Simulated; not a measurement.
Molecular dynamics on a 1×1×1 supercell (4 atoms) of MgZnO2 (ordering on rocksalt), relaxed with r2SCAN. Forces come from PBE: Langevin thermostat and barostat (NPT), 450 K, steps of 1.5 fs. Computed, non-magnetic; the trajectory is short and the cell small, so nothing here is a converged average. The structure comes from a prototype and may be hypothetical.

```yaml
crystal:
  lattice:
    - [1.5003450392, 0.8662246123, 4.8749655303]
    - [-1.5003450392, 0.8662246123, 4.8749655303]
    - [0.0, -1.7324492245, 4.8749655303]
  atoms:
    - { symbol: Mg, position: [1.0, 0.0, 0.0] }
    - { symbol: Zn, position: [0.5, 0.5, 0.5] }
    - { symbol: O, position: [0.2522541059, 0.2522541059, 0.2522541059] }
    - { symbol: O, position: [0.7477458941, 0.7477458941, 0.7477458941] }
kpoints:
  mp_grid: { grid: [6, 6, 6] }
hamiltonian:
  xc: pbe
scf:
  occupations: { method: fermi_dirac, width: 0.039 }
md:
  ensemble: npt_langevin
  temperature: 450
  timestep: 1.5
  n_steps: 40
  initial_velocities: maxwell_boltzmann
  seed: 3547
```

Command: `dft run input.yaml --threads 4 --pin off --max-ram 3686MiB --backend cpu --events-out ev --progress --plain --runs-dir out`. It took 93 s on 4 threads of Arm Neoverse V1, with other jobs on the host; peak host memory 0.53 GiB.

**Question.** How do temperature and energy develop?

**Answer.** The temperature starts at 338 K, is lowest at step 13 (78 K, 19.5 fs) and ends at 181 K. The thermostat hasn't had time to restore it. The atoms start on their lattice sites with kinetic energy alone, so much of it first passes into potential energy. The first value is 3/4 of the setting, since velocities are drawn without the motion of the centre of mass and T is counted over all atoms.
```
step  t (fs)  T (K)  free energy F from step 0 (meV/atom)  kinetic energy (meV/atom)  pressure (GPa)  volume (Å³/atom)  largest force (eV/Å)
   0       0    338                                   0.0                       43.6            7.26              9.50                  0.12
   1     1.5    304                                   0.0                       39.3            7.13              9.51                  0.09
   2       3    301                                   0.6                       38.9            7.10              9.51                  0.17
   3     4.5    333                                   1.8                       43.1            7.09              9.51                  0.29
   4       6    275                                   3.4                       35.5            6.86              9.53                  0.41
   5     7.5    288                                   5.4                       37.3            6.75              9.54                  0.52
   6       9    238                                   7.9                       30.7            6.54              9.56                  0.63
   7    10.5    169                                  10.1                       21.8            6.27              9.58                  0.71
   8      12    171                                  12.3                       22.1            6.14              9.60                  0.78
   9    13.5    137                                  14.3                       17.7            5.91              9.62                  0.84
  10      15     94                                  16.1                       12.2            5.59              9.64                  0.89
  11    16.5    120                                  17.5                       15.5            5.32              9.67                  0.92
  12      18     93                                  18.3                       12.0            4.86              9.70                  0.93
  13    19.5     78                                  18.7                       10.0            4.36              9.74                  0.92
  14      21    118                                  19.1                       15.3            4.01              9.77                  0.89
  15    22.5    186                                  19.8                       24.1            3.73              9.80                  0.86
  16      24    190                                  20.7                       24.5            3.37              9.84                  0.83
  17    25.5    168                                  21.1                       21.7            2.95              9.88                  0.79
  18      27    131                                  21.1                       17.0            2.49              9.91                  0.76
  19    28.5    144                                  21.2                       18.7            2.14              9.94                  0.74
  20      30    169                                  21.3                       21.9            1.75              9.97                  0.74
  21    31.5    129                                  21.6                       16.7            1.18             10.00                  0.75
  22      33    139                                  22.1                       18.0            0.61             10.05                  0.76
  23    34.5    151                                  22.6                       19.5           -0.06             10.09                  0.76
  24      36    143                                  22.8                       18.5           -0.85             10.15                  0.74
  25    37.5    189                                  22.9                       24.4           -1.50             10.19                  0.76
  26      39    200                                  23.3                       25.8           -2.10             10.23                  0.78
  27    40.5    189                                  24.3                       24.4           -2.75             10.28                  0.79
  28      42    181                                  25.7                       23.4           -3.36             10.32                  0.80
  29    43.5    146                                  27.1                       18.9           -4.01             10.37                  0.80
  30      45    152                                  28.3                       19.6           -4.62             10.42                  0.78
  31    46.5    162                                  29.5                       20.9           -5.26             10.46                  0.75
  32      48    156                                  30.6                       20.1           -5.90             10.51                  0.71
  33    49.5    168                                  31.2                       21.7           -6.44             10.55                  0.67
  34      51    161                                  32.0                       20.8           -6.97             10.58                  0.63
  35    52.5    161                                  32.9                       20.8           -7.44             10.62                  0.59
  36      54    118                                  34.1                       15.2           -7.91             10.65                  0.56
  37    55.5    118                                  35.6                       15.2           -8.30             10.68                  0.54
  38      57    119                                  36.7                       15.4           -8.65             10.71                  0.51
  39    58.5    129                                  37.1                       16.7           -8.92             10.72                  0.48
  40      60    181                                  36.7                       23.4           -9.06             10.73                  0.43
```

Positions (Å) and forces (eV/Å) at step 40:
```
cell (Å): 1.562 0.902 5.077; -1.562 0.902 5.077; 0.000 -1.804 5.077
Mg   1.650   0.837   5.135    -0.158  -0.073  -0.102
Zn  -0.050  -0.032   7.670     0.219  -0.199  -0.133
O    0.179  -0.046   3.880    -0.370   0.026   0.218
O   -0.010  -0.146  11.431     0.309   0.246   0.017
```
